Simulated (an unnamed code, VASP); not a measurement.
# CuO: VASP beside the unnamed code

```
CELL_PARAMETERS angstrom
3.17953 -0.01590 0.00000
-1.60353 2.76151 0.00000
0.00000 0.00000 4.43149
ATOMIC_POSITIONS crystal
Cu 0.00000 0.00000 0.00000
Cu 0.00000 0.00000 0.50000
O 0.33333 0.66667 0.25000
O 0.66667 0.33333 0.75000
```

The cell comes from a database or a generator and needn't be the stable form of this composition.

Alike in both runs: task single point; functional PBE; k mesh 8 × 8 × 5; occupations fermi-dirac, width 0.05 eV; no spin polarisation.

```csv
,VASP,unnamed code
version,VASP 6.6.1,unnamed code
potentials or method,"VASP PAW PBE potentials, release 64 (Cu, O)",unnamed-code PAW
plane-wave cutoff (eV),520,420
valence electrons in the cell,34,50
```

|  | VASP | unnamed code | unnamed code less VASP |
| --- | --- | --- | --- |
| gap on the k mesh at the Fermi level (eV) | none | none | - |
| pressure (GPa) | 6.6 | 6.2 | -0.37 |
| largest component of the traceless stress (GPa) | 31.39 | 31.16 | -0.229 |
| rms of the force components (eV/Å) | 0.016 | 0.018 | +0.0012 |

Atom by atom the forces differ by 0.001 eV/Å (rms over components). A gap of «none» marks a metal or a gap that the smearing closes. The two sets of potentials don't hold the same shells in valence.

Caveats: the run has no spin polarisation; semilocal functionals often make such compounds metallic where correlation or magnetic order opens a gap, which also shifts bond lengths; the pressure holds a Pulay correction of +0.8 GPa for the finite cutoff (unnamed code).

How long it took:

- unnamed code: 4.3 s of wall time on 2 threads of an Arm Neoverse V1, started by `dft run input.yaml --threads 2 --pin off --max-ram 5632MiB --backend cpu --events-out ev --progress --plain --runs-dir out`.

Each run was timed once on a host shared with other jobs, which can slow it. A time includes anything else that the run computed. The unnamed code was a development build.
